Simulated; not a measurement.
input.yaml

```yaml
crystal:
  lattice:
    - [2.6891940459, 0.0, 0.0]
    - [-1.3445970229, 2.3289103594, 0.0]
    - [0.0, 0.0, 8.7829077538]
  atoms:
    - { symbol: Rh, position: [0.0, 0.0, 0.0], spin: 1.0 }
    - { symbol: Rh, position: [0.0, 0.0, 0.5], spin: 1.0 }
    - { symbol: Rh, position: [0.3333333333, 0.6666666667, 0.25], spin: 1.0 }
    - { symbol: Rh, position: [0.6666666667, 0.3333333333, 0.75], spin: 1.0 }
hamiltonian:
  xc: pbe
  pseudopotentials:
    kind: paw
    paw:
      Rh: "pseudopotentials/Rh.paw"
basis:
  ecutwfc: 420
  fft_grid_basis: typed
kpoints:
  mp_grid: { grid: [13, 13, 4], shift: [0, 0, 0] }
magnetization:
  spin_polarized: true
scf:
  occupations: { method: fermi_dirac, width: 0.05 }
relax:
  max_steps: 60
  f_tol: 0.01
  cell: {}
```

Terminal output

```
Engine: dft, aarch64-unknown-linux-gnu
Pseudopotentials: kind: paw
Pseudopotential: Rh, paw, valence charge 17, recommended cutoff 420 eV (normal) 
Functional definition: PBE
  parameter kappa = 0.804
  parameter beta = 0.06672455060314922
  exchange = pbe_x(kappa = kappa, mu = beta*pi^2/3)
  correlation = pbe_c(beta = beta)
Crystal: 4 atoms, lattice volume = 55.006 Å³
Basis set: ecut = 420 eV, 1091 PW (Γ), exchange–correlation on 36×36×120 points (8 copies of the dense FFT grid, shifted against one another)
Bands: 44, of which v1, the nominal top of the filled ones, is band 34 counted from 1 (33 counted from 0)
Symmetry: 24 space group operations
Space group: P63/mmc (ITA 194), of the structure as read, at distance tolerance 3.8e-5 Å
Magnetic group: BNS 194.263 (UNI 1493), of the structure as read, at distance tolerance 3.8e-5 Å
k-points: 63 of 676
Non-local potential: Rh, projectors of the file, l = 0: 3, l = 1: 2, l = 2: 2, l = 3: 1
PAW form: soft (Blöchl's): semilocal exchange-correlation on the pseudo side does not see the compensation charge
PAW one-centre angular grid: Rh, 590 points (default); XC on 64 Gauss nodes
Initial density: superposition of atomic densities (chi_scale 0.1, normalization cell)
Starting moments: Σ|m| = 4 μB on 4 of 4 sites
Initial wavefunctions: pseudopotential atomic-orbital guess
Functional: x = pbe(κ = 0.804, μ = 0.2195149727645171), c = pbe(β = 0.06672455060314922)
SCF iter   1: F=—  HF=-25613.710471 eV  |F-HF|=—  |Δ(HF+E_count)|=         —  Δρ=6.27e-2 (↑6.27e-2 ↓4.74e-2)  dr2=5.92e0  dr2_m=1.34e-1  M=2.493 μB ∫|m|=2.520 μB  β_m=0.30  ethr=3.10e-3  ⟨swp⟩=6.0  Hψ=19038  notcnv=0  defer=2
Mixer restart at iter 1: flushing history
spin=Collinear: Kerker preconditioning applied to the charge; magnetization (m = ρ↑ − ρ↓) channel mixes plain (no charge-response kernel on spin).
SCF iter   2: F=—  HF=-25612.007049 eV  |F-HF|=—  |Δ(HF+E_count)|=    1.70e0  Δρ=4.23e-2 (↑4.23e-2 ↓3.01e-2)  dr2=2.46e0  dr2_m=8.51e-2  M=2.354 μB ∫|m|=2.398 μB  β_m=0.55  ethr=3.10e-3  ⟨swp⟩=2.6  Hψ=8887  notcnv=0  defer=293
SCF iter   3: F=—  HF=-25611.292714 eV  |F-HF|=—  |Δ(HF+E_count)|=   7.14e-1  Δρ=1.13e-2 (↑1.07e-2 ↓1.13e-2)  dr2=4.14e-2  dr2_m=3.38e-2  M=1.843 μB ∫|m|=1.937 μB  β_m=0.78  ethr=3.10e-3  ⟨swp⟩=2.0  Hψ=8696  notcnv=0  defer=293
SCF iter   4: F=—  HF=-25611.522224 eV  |F-HF|=—  |Δ(HF+E_count)|=         —  Δρ=2.33e-2 (↑2.33e-2 ↓2.15e-2)  dr2=4.09e-3  dr2_m=2.51e-1  M=0.397 μB ∫|m|=0.493 μB  β_m=0.78  ethr=6.09e-5  ⟨swp⟩=2.1  Hψ=11551  notcnv=0  defer=293
Mixer restart at iter 4: flushing history
...
the starting moments were not kept: the SCF closed with an absolute magnetisation of 1.4e-7 μB, where they sum to 4 μB in size (4 sites). That is at most 0.1 of that sum. Measured as dr2_m measures the in/out step, that magnetisation stands 3.2e-15 eV from none, at or under the dr2_threshold of 4.0e-11 eV: it is no larger than a step whose dr2_m would equal this threshold.
SCF 5 converged in 8 iterations: F = -25611.506028 eV  dr2 = 1.62e-11
relax step   5: F+E_penalty+E_count = -25611.50602772 eV  Δ(F+E_penalty+E_count) = -8.633e-4 eV  max|allowed force component| = 3.469e-18 eV/Å  Δτ_max = 0.0000 Å  P = +0.006 GPa  Ω = 56.289 Å³  stress off target by 8.40e-3 GPa  SCF on the basis re-selected at this cell (its energy is not comparable with the rows above)  (8 SCF iters)
basis re-selected at this cell: Δ(F+E_penalty+E_count) = -8.633e-4 eV, ΔP = -0.005 GPa vs the last step (what re-selecting the basis moved, of the pressure what is left beyond the Pulay correction that the steps carried, after the strain that the cell walked since its last selection, with what the two solves' SCF thresholds leave and, on support functions, any second-order correction that the steps lacked; it is no measure of the basis error at this ecutwfc). The dense FFT grid was sized anew with the basis: this SCF ran on 20×20×60 points, the steps before it on 18×18×60, so part of this shift can come from that change (see relax.cell in the input reference). This SCF's stress stands 8.40e-3 GPa from its target on what of the cell is left free (relax.cell.stress_tol is 5.00e-2 GPa) and its largest allowed force component is 3.47e-18 eV/Å (relax.f_tol is 1.00e-2 eV/Å): within both
SCF converged after 8 iterations
Magnetization: -0.0000 μB (34.0000 up, 34.0000 down)
Absolute magnetization: 0.0000 μB (∫|ρ↑−ρ↓|, with the PAW one-centre terms)
Spin contamination: 0.0000 ħ² per cell (⟨S²⟩ above its minimum at these occupations)
Per-site moments (μB) at R_I (Å): [(-3.498683997507365e-8, 1.1175705059182608), (-3.49868399741695e-8, 1.1175705059182608), (-3.152841160810242e-8, 1.1175705059182608), (-3.152841158170509e-8, 1.1175705059182608)]
Free energy (F): -25611.506028 eV
Harris-Foulkes:  -25611.506028 eV  (|F-HF|=1.82e-11)
Internal energy: -25611.455286 eV  (E = F + TS)
E sigma→0 (E₀):  -25611.480657 eV
Entropy (-TS):   -0.050742 eV (-12.685 meV/atom)
Fermi energy:    21.767270 eV
--- Per-component energies (eV) ---
  E_band       = -379.317787
  E_kinetic    = 2291.194155
  E_local      = -6367.976704  (includes V_loc(G=0)·N_el)
  E_nonlocal   = 1418.305698
  E_hartree    = 2238.343221
  E_xc         = -886.957579
  E_vxc        = -1113.408535  (∫ρ·V_xc dr)
  E_paw        = -14347.477886  (= ΣΔE_a)
  E_vpaw       = -1084.122163  (= ΣTr[D̂ρ^β])
  E_aug_tail   = 0.003461  (compensation charges beyond the density's cutoff)
  E_ewald      = -9956.889652
  E_smearing   = -0.050742  (= −TS)
  E_closure    = 0.000000  (closes the sum)
  Σ components = -25611.506028   (vs F -25611.506028, Δ=0.00e0)
--- Forces (eV/Å), atoms counted from 1 ---
  atom   1  Rh     0.00000000     0.00000000     0.00000000
  atom   2  Rh     0.00000000     0.00000000    -0.00000000
  atom   3  Rh    -0.00000000     0.00000000     0.00000000
  atom   4  Rh    -0.00000000     0.00000000    -0.00000000
  max |Σ_I F_I| component: 9.25e-18 eV/Å
--- Stress (GPa, compression-positive) ---
        0.008400       0.000000       0.000000
        0.000000       0.008400      -0.000000
        0.000000      -0.000000       0.001418
  P = ⅓ Tr σ = 0.0061 GPa (0.061 kbar)
--- Relaxed structure (4 steps of the walk, 4 accepted, 1 SCFs on fresh bases) ---
  F+E_penalty+E_count = -25611.50602772 eV   max|allowed force component| = 3.469e-18 eV/Å   (the final SCF, on the basis selected at the relaxed cell)
  cell:  # Å, volume = 56.2886 Å³
    - [2.710604430263072, -2.9097313739499143e-11, 0.0]
    - [-1.355302215106337, 2.3474522962330138, 0.0]
    - [0.0, 0.0, 8.846218824404861]
  atoms:
    - { symbol: Rh, position: [-2.0055877669026373e-34, -1.1446158551165744e-34, 7.709118267588442e-37] }
    - { symbol: Rh, position: [-2.4853243352072513e-34, -1.1230802792976534e-34, 0.5] }
    - { symbol: Rh, position: [0.33333333333333337, 0.6666666666666669, 0.25] }
    - { symbol: Rh, position: [0.6666666666666667, 0.3333333333333334, 0.75] }
```

A run of the PBE relaxation behind this (4 atoms in its input) took 38 s (wall time) on 2 threads of Arm Neoverse V2, with a peak memory of 0.48 GiB. Launch command: `dft run input.yaml --threads 2 --pin off --max-ram 6144MiB --backend cpu --events-out ev --progress --plain --runs-dir out`. The host was shared, and the program was a development build.
